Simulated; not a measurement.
Sr2SO, ordered on the rocksalt lattice (P4/mmm) with 4 atoms a cell, relaxed with r2SCAN: 7 runs in a plane-wave code, each a construction of maximally localised Wannier functions. Space group P4/mmm (No. 123), tetragonal; a = 4.021 Å, c = 5.692 Å in the conventional setting, 23.01 Å³ an atom. O is surrounded by 6 Sr at 2.84–2.85 Å; Sr is surrounded by 4 S at 2.84 Å and 2 O at 2.85 Å; S is surrounded by 6 Sr at 2.84–2.85 Å; Sr is surrounded by 4 O at 2.84 Å and 2 S at 2.85 Å. These are computed values for a spin-unpolarised cell that may be hypothetical; none is a measurement.

```
CELL_PARAMETERS angstrom
4.02088 0.00000 0.00000
0.00000 4.02088 0.00000
0.00000 0.00000 5.69189
ATOMIC_POSITIONS crystal
O 0.00000 0.00000 0.00000
Sr 0.00000 0.00000 0.50000
S 0.50000 0.50000 0.50000
Sr 0.50000 0.50000 0.00000
```

Windows count from the top of the filled bands; a dash means that no such window was set (without an outer window there is no disentanglement). Rows marked drawn have settings drawn at random (some not listed).

```
functional  SCF mesh      trial orbitals  functions   mesh  window (eV)  frozen (eV)  settings  Ω total (Å²)  Ω invariant (Å²)  largest spread (Å²)  least projectability  interpolation miss of the model's filled bands (eV, to the nearest computed level)
       PBE     6×6×4  O s, O p, S s, S p          8  6×6×4            –            –    chosen         13.78             12.22                 1.84                  0.76                                                                               0.011
       PBE     6×6×4            O p, S p          6  4×4×4            –            –    chosen         10.53             10.49                 2.16                  0.88                                                                               0.052
    r2SCAN     6×6×4  O s, O p, S s, S p          8  4×4×4            –            –    chosen         14.33             12.77                 1.88                  0.62                                                                               0.070
    r2SCAN     6×6×4            O p, S p          6  4×4×4            –            –    chosen         10.17             10.13                 2.10                  0.89                                                                               0.046
       PBE     6×6×4            O p, S p          6  2×2×2            –            –     drawn          8.45              8.42                 1.77                  0.88                                                                               0.492
```

Task: Estimate from these rows what the further settings give.
```
functional  SCF mesh      trial orbitals  functions   mesh  window (eV)  frozen (eV)  settings
       PBE     6×6×4  O s, O p, S s, S p          8  4×4×2            –            –    chosen
       PBE     6×6×4  O s, O p, S s, S p          8  4×4×4            –            –    chosen
```

Result:
```json
{"functional": "PBE", "SCF mesh": "6×6×4", "trial orbitals": "O s, O p, S s, S p", "functions": "8", "mesh": "4×4×2", "window (eV)": "–", "frozen (eV)": "–", "settings": "chosen", "Ω total (Å²)": "12.62", "Ω invariant (Å²)": "11.16", "largest spread (Å²)": "1.69", "least projectability": "0.76", "interpolation miss of the model's filled bands (eV, to the nearest computed level)": "0.078"}
{"functional": "PBE", "SCF mesh": "6×6×4", "trial orbitals": "O s, O p, S s, S p", "functions": "8", "mesh": "4×4×4", "window (eV)": "–", "frozen (eV)": "–", "settings": "chosen", "Ω total (Å²)": "13.32", "Ω invariant (Å²)": "11.78", "largest spread (Å²)": "1.79", "least projectability": "0.76", "interpolation miss of the model's filled bands (eV, to the nearest computed level)": "0.053"}
```

A dash in the last column means that the miss wasn't evaluated.

For O s, O p, S s, S p with PBE the spread goes 12.62 Å² (4×4×2), 13.32 Å² (4×4×4), 13.78 Å² (6×6×4): finite differences on a coarse mesh understate it.

Spin-orbit coupling is left out.

Timing: 7 timed runs behind this (inputs of 4 atoms) needed 2.6 to 6.3 s of wall time each (median 3.1 s), on 4 threads of Arm Neoverse V2. Launch command: `dft run input.yaml --threads 4 --pin off --max-ram 3686MiB --backend cpu --events-out ev --progress --plain --runs-dir out`. The hosts were shared, so the times are rough. The program was a development build.
